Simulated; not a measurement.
**Ti started on a Mg site in zincblende MgS, 64 atoms, charge +1**

All numbers come from an electronic-structure code (PAW, plane waves, no spin–orbit coupling) at the single k point (¼, ¼, ¼) without its symmetry partners. The atoms were relaxed with PBEsol in a fixed cell; other functionals are single points on those atoms unless said otherwise. The valence top and gap of the host come from its small cell on a dense mesh, with the band extrema sought between the mesh points, lined up by the mean potential, PBEsol gap 3.32 eV, r²SCAN gap 4.17 eV. The charge correction uses an assumed dielectric constant of 8.

Relaxed structure:

```cif
data_structure
_symmetry_space_group_name_H-M 'P 1'
_symmetry_Int_Tables_number 1
_cell_length_a 11.3031
_cell_length_b 11.3031
_cell_length_c 11.3031
_cell_angle_alpha 90.000
_cell_angle_beta 90.000
_cell_angle_gamma 90.000
_cell_volume 1444.07
loop_
_atom_site_label
_atom_site_type_symbol
_atom_site_fract_x
_atom_site_fract_y
_atom_site_fract_z
_atom_site_occupancy
Mg1 Mg 0.99954 0.00017 0.00002 1
Mg2 Mg 0.99948 0.00007 0.50000 1
Mg3 Mg 0.99943 0.50023 0.99987 1
Mg4 Mg 0.99966 0.50019 0.50004 1
Mg5 Mg 0.49962 0.00008 0.99989 1
Mg6 Mg 0.49953 0.00022 0.50000 1
Mg7 Mg 0.49956 0.50020 0.00007 1
Mg8 Mg 0.24921 0.24978 0.99980 1
Mg9 Mg 0.24850 0.24911 0.49807 1
Mg10 Mg 0.24924 0.75060 0.00026 1
Mg11 Mg 0.24832 0.75143 0.50230 1
Mg12 Mg 0.74997 0.24981 0.00029 1
Mg13 Mg 0.75081 0.24898 0.50229 1
Mg14 Mg 0.74983 0.75049 0.99977 1
Mg15 Mg 0.75050 0.75109 0.49793 1
Mg16 Mg 0.24932 0.00032 0.24991 1
Mg17 Mg 0.24925 0.00004 0.75009 1
Mg18 Mg 0.24755 0.49736 0.24809 1
Mg19 Mg 0.24774 0.50304 0.75194 1
Mg20 Mg 0.74978 0.00005 0.24984 1
Mg21 Mg 0.74987 0.00014 0.75011 1
Mg22 Mg 0.75148 0.50299 0.24839 1
Mg23 Mg 0.75122 0.49743 0.75157 1
Mg24 Mg 0.99971 0.24984 0.24988 1
Mg25 Mg 0.99946 0.24973 0.75011 1
Mg26 Mg 0.99946 0.75046 0.24977 1
Mg27 Mg 0.99954 0.75053 0.75018 1
Mg28 Mg 0.49694 0.24844 0.24834 1
Mg29 Mg 0.50242 0.24850 0.75173 1
Mg30 Mg 0.50232 0.75191 0.24849 1
Mg31 Mg 0.49704 0.75164 0.75137 1
Ti1 Ti 0.49905 0.49982 0.49955 1
S1 S 0.12470 0.12525 0.12516 1
S2 S 0.12538 0.12594 0.62477 1
S3 S 0.12501 0.62515 0.12562 1
S4 S 0.12451 0.62511 0.62467 1
S5 S 0.62447 0.12569 0.12574 1
S6 S 0.62447 0.12517 0.62458 1
S7 S 0.62447 0.62507 0.12485 1
S8 S 0.61942 0.61950 0.62104 1
S9 S 0.37476 0.37531 0.12475 1
S10 S 0.37947 0.38049 0.62186 1
S11 S 0.37475 0.87476 0.12587 1
S12 S 0.37487 0.87524 0.62457 1
S13 S 0.87420 0.37529 0.12583 1
S14 S 0.87475 0.37539 0.62458 1
S15 S 0.87446 0.87514 0.12512 1
S16 S 0.87368 0.87429 0.62478 1
S17 S 0.37479 0.12530 0.37561 1
S18 S 0.37472 0.12569 0.87426 1
S19 S 0.37906 0.62016 0.37861 1
S20 S 0.37482 0.62524 0.87549 1
S21 S 0.87379 0.12598 0.37514 1
S22 S 0.87448 0.12525 0.87493 1
S23 S 0.87480 0.62512 0.37565 1
S24 S 0.87398 0.62513 0.87423 1
S25 S 0.12458 0.37532 0.37562 1
S26 S 0.12500 0.37521 0.87434 1
S27 S 0.12539 0.87442 0.37513 1
S28 S 0.12469 0.87517 0.87495 1
S29 S 0.61994 0.38023 0.37876 1
S30 S 0.62459 0.37535 0.87552 1
S31 S 0.62445 0.87528 0.37567 1
S32 S 0.62446 0.87458 0.87417 1
```

Chemical potentials μ are those of reference phases of the elements at zero temperature by the same functional (the usual solids, diamond for C, grey Sn, and the molecules H2, N2, O2, F2, Cl2, Br2 and S8).

```csv
functional,E(defect) − E(host) − Σ nμ + q·E_VBM (eV),monopole (eV),alignment (eV),formation energy at E_F = VBM (eV),moment (μB),"wall time, shared host"
PBEsol,-0.87,0.23,0.04,-0.60,1.0,20 s on NVIDIA GB300 (relaxation)
r²SCAN,-1.33,0.23,0.05,-1.05,1.0,14 s on NVIDIA GB300
```

(1) How does the monopole term follow by hand for this cubic cell?

r²SCAN one-electron levels near the gap (the ten most localised at most), from the host's valence top, not corrected for the charge's images:

| level (eV) | spin | filling | atoms sharing it | element of the atom with most weight |
| --- | --- | --- | --- | --- |
| 1.97 | up | 1.00 | 1.8 | Ti |
| 2.63 | up | 0.00 | 1.7 | Ti |
| 3.23 | down | 0.00 | 1.7 | Ti |
| 3.24 | up | 0.00 | 2.4 | Ti |
| 3.26 | up | 0.00 | 2.4 | Ti |
| 3.68 | down | 0.00 | 2.6 | Ti |
| 3.71 | down | 0.00 | 2.6 | Ti |
| 3.75 | up | 0.00 | 2.7 | Ti |
| 3.82 | down | 0.00 | 2.7 | Ti |
| 4.26 | down | 0.00 | 2.1 | Ti |

All elements are taken at their own reference at once; growth conditions shift these energies, within the limits that competing phases set.

One k point and a cell of this size can leave errors of several tenths of an eV in such numbers.

## Answers

(1) q²·α·e²/(4πε₀)/(2εL) with the Madelung constant α = 2.837 and e²/4πε₀ = 14.40 eV·Å: 1 × 2.837 × 14.40 / (2 × 8 × 11.303) = 0.23 eV.
